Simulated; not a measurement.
Input and command of a calculation (plane waves; scalar-relativistic PAW potentials unless the input names others):

```yaml
crystal:
  lattice:
    - [3.4228784536, 0.0, 0.0]
    - [-1.7114392268, 2.9642996949, 0.0]
    - [0.0, 0.0, 34.0]
  atoms:
    - { symbol: Zr, position: [0.3333333333, 0.6666666667, 0.5404838569] }
    - { symbol: Zr, position: [0.6666666667, 0.3333333333, 0.4595161431] }
    - { symbol: C, position: [0.0, 0.0, 0.5] }
    - { symbol: O, position: [0.6666666667, 0.3333333333, 0.5657749828] }
    - { symbol: O, position: [0.3333333333, 0.6666666667, 0.4342250172] }
  periodic: [true, true, false]
basis:
  ecutwfc: 420
  ecutrho_ratio: 1
kpoints:
  mp_grid: { grid: [9, 9, 1] }
hamiltonian:
  xc: pbe
  dispersion: d3bj
scf:
  occupations: { method: gaussian, width: 0.02 }
  max_iter: 50
output:
  forces: true
  eigenvalues: true
  stress: true
```

```bash
dft run input.yaml --threads 1 --pin off --max-ram 3072MiB --backend cpu --events-out ev --progress --plain --runs-dir out
```

Abridged log:
```
Pseudopotentials: kind: paw
Pseudopotential: Zr, paw, valence charge 12, recommended cutoff 420 eV (normal)
Pseudopotential: C, paw, valence charge 4, recommended cutoff 420 eV (normal)
Pseudopotential: O, paw, valence charge 6, recommended cutoff 420 eV (normal)
Functional definition: PBE
Crystal: 5 atoms, lattice volume = 344.979 Å³
Basis set: ecut = 420 eV, 6713 PW (Γ), exchange–correlation on 36×36×360 points (8 copies of the dense FFT grid, shifted against one another)
Bands: 25, of which v1, the nominal top of the filled ones, is band 20 counted from 1 (19 counted from 0)
Symmetry: 12 space group operations
Space group: P-3m1 (ITA 164), of the structure as read, at distance tolerance 7.0e-5 Å
k-points: 12 of 81
Initial density: superposition of atomic densities (neutral atoms: chi_scale 0, normalization atom), corrected by the library's trained network
Initial wavefunctions: pseudopotential atomic-orbital guess
Functional: x = pbe(κ = 0.804, μ = 0.21951497), c = pbe(β = 0.06672455)
SCF iter   1: F=—  HF=-9762.167943 eV  |F-HF|=—  |Δ(HF+E_count)|=         —  Δρ=5.67e-3  dr2=7.48e-2  ethr=1.77e-3  ⟨swp⟩=9.8  Hψ=1885  notcnv=0
SCF iter   2: F=—  HF=-9762.168155 eV  |F-HF|=—  |Δ(HF+E_count)|=   2.12e-4  Δρ=3.52e-3  dr2=3.11e-2  ethr=1.87e-4  ⟨swp⟩=3.2  Hψ=681  notcnv=0  defer=12
SCF iter   3: F=—  HF=-9762.164892 eV  |F-HF|=—  |Δ(HF+E_count)|=   3.26e-3  Δρ=1.61e-3  dr2=3.94e-3  ethr=7.78e-5  ⟨swp⟩=2.8  Hψ=576  notcnv=0  defer=12
SCF iter   4: F=—  HF=-9762.167081 eV  |F-HF|=—  |Δ(HF+E_count)|=   2.19e-3  Δρ=6.03e-4  dr2=1.31e-3  ethr=9.85e-6  ⟨swp⟩=2.6  Hψ=628  notcnv=0  defer=12
SCF iter   5: F=—  HF=-9762.167166 eV  |F-HF|=—  |Δ(HF+E_count)|=   8.50e-5  Δρ=1.87e-4  dr2=4.46e-5  ethr=3.27e-6  ⟨swp⟩=2.8  Hψ=509  notcnv=0  defer=12
SCF iter   6: F=—  HF=-9762.170994 eV  |F-HF|=—  |Δ(HF+E_count)|=   3.83e-3  Δρ=1.21e-4  dr2=2.87e-5  ethr=1.11e-7  ⟨swp⟩=3.3  Hψ=831  notcnv=0  defer=12
SCF iter   7: F=—  HF=-9762.171005 eV  |F-HF|=—  |Δ(HF+E_count)|=   1.11e-5  Δρ=6.34e-5  dr2=7.00e-6  ethr=7.17e-8  ⟨swp⟩=3.0  Hψ=595  notcnv=0  defer=12
SCF iter   8: F=—  HF=-9762.171013 eV  |F-HF|=—  |Δ(HF+E_count)|=   7.77e-6  Δρ=1.41e-5  dr2=3.85e-7  ethr=1.75e-8  ⟨swp⟩=2.3  Hψ=556  notcnv=0  defer=12
SCF iter   9: F=-9762.171013 eV  HF=-9762.171013 eV  |F-HF|=2.85e-9  |Δ(HF+E_count)|=   2.96e-7  Δρ=2.85e-6  dr2=1.98e-8  ethr=2.50e-10  ⟨swp⟩=14.7  Hψ=1911  notcnv=0
SCF 1 converged in 9 iterations: F = -9762.171013 eV  dr2 = 1.98e-8
SCF converged after 9 iterations
Free energy (F): -9762.171013 eV
Harris-Foulkes:  -9762.171013 eV  (|F-HF|=2.85e-9)
Internal energy: -9762.171013 eV  (E = F + TS)
E sigma→0 (E₀):  -9762.171013 eV
Fermi energy:    -4.553970 eV
  E_disp       = -0.977900  (pairwise vdW)
--- Forces (eV/Å), atoms counted from 1 ---
  atom   1  Zr     0.00000000     0.00000000     0.66296660
  atom   2  Zr     0.00000000     0.00000000    -0.66296660
  atom   3  C      0.00000000     0.00000000     0.00000000
  atom   4  O      0.00000000     0.00000000    -0.00293228
  atom   5  O      0.00000000     0.00000000     0.00293228
--- 2D stress c σ (N/m, compression-positive) ---
       -7.466663       0.000000       0.000000
        0.000000      -7.466663       0.000000
        0.000000       0.000000       0.000000
  P = ½ c Tr σ = -7.4667 N/m
```

Question: What should be changed?

Answer: The fault is a density cutoff too low for products of the waves, which reach up to 4 times the waves' cutoff (basis.ecutrho_ratio: not typed → 1, the first being the value of the sound run). Setting it back cures it. The log, from which this was withheld above, says: «Warning: basis.ecutrho_ratio = 1 (ecutrho = 420 eV) is below the records' recommended 1680 eV» «settings of this run that can trade accuracy for cost: basis.ecutrho_ratio < 4. Do not mix this run's numbers with those of runs without the same settings; the input reference describes each key» The run converged all the same, with an energy at zero smearing 356 meV/atom below the reference's, largest force 0.663 eV/Å, gap on the mesh 1.23 eV, so convergence alone doesn't show that an input is right. A reference run on usual settings, whose relaxation ended at this geometry, converged, and the end of its own relaxation has largest force 0.000 eV/Å, gap on the mesh 1.21 eV.

Of two timed runs behind this (inputs of 5 atoms), the shorter needed 10 s of wall time and the longer 35 s, on one thread (processor not recorded). Among them: PBE+D3(BJ) relaxation, 35 s. The program was a development build.
